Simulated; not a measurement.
TaNO — quadrupolar parameters

The cell is a structure deposited in the COD, its atoms then relaxed with PBE in this cell.

Space group P2_1/c (No. 14); a = 4.9900, b = 5.0500, c = 5.2000 Å, β = 99.80°.

| site | Wyckoff | site symmetry | x | y | z |
| --- | --- | --- | --- | --- | --- |
| Ta | 4e | 1 | 0.2938 | 0.0456 | 0.2159 |
| N | 4e | 1 | 0.4428 | 0.7559 | 0.4798 |
| O | 4e | 1 | 0.0621 | 0.3258 | 0.3467 |

One atom of each set is listed.

Method: Kohn–Sham DFT, PBEsol, plane waves and PAW, scalar-relativistic, 420 eV cutoff, Γ-centred 6×6×6 k-points, Fermi–Dirac smearing 0.02 eV.

V_zz is the principal component of the electric field gradient with the largest magnitude, η = (V_xx − V_yy)/V_zz and C_Q = eQV_zz/h.

¹⁸¹Ta: I = 7/2, Q = 3170 mb; ¹⁴N: I = 1, Q = 20.44 mb; ¹⁷O: I = 5/2, Q = -25.58 mb. Quadrupole moments are those of Pyykkö's year-2017 table.

```json
{"site": "Ta", "atoms": "4", "first shell": "3 O at 2.02–2.16 Å, 4 N at 2.06–2.17 Å", "V_xx, V_yy, V_zz (10²¹ V/m²)": "1.44, 11.82, -13.26", "η": "0.78", "C_Q (MHz)": "-1016"}
{"site": "N", "atoms": "4", "first shell": "4 Ta at 2.06–2.17 Å", "V_xx, V_yy, V_zz (10²¹ V/m²)": "-0.30, -0.86, 1.15", "η": "0.49", "C_Q (MHz)": "0.571"}
{"site": "O", "atoms": "4", "first shell": "3 Ta at 2.02–2.16 Å", "V_xx, V_yy, V_zz (10²¹ V/m²)": "0.18, 2.62, -2.80", "η": "0.87", "C_Q (MHz)": "1.73"}
```

At this cell the PBEsol pressure is -5 GPa, so with PBEsol the cell would shrink if it were relaxed. Without spin–orbit coupling the gradients at and beside Ta can be off by some per cent, at some sites by more.

The run behind this (12 atoms in its input) took 18 s of wall time on 4 threads of Intel Xeon Platinum 8259CL (Skylake/Cascade Lake), with a peak memory of 0.92 GiB. Command: `dft run input.yaml --threads 4 --pin off --max-ram 8192MiB --backend cpu --events-out ev --progress --plain --runs-dir out`. The host was shared, and the program was a development build.
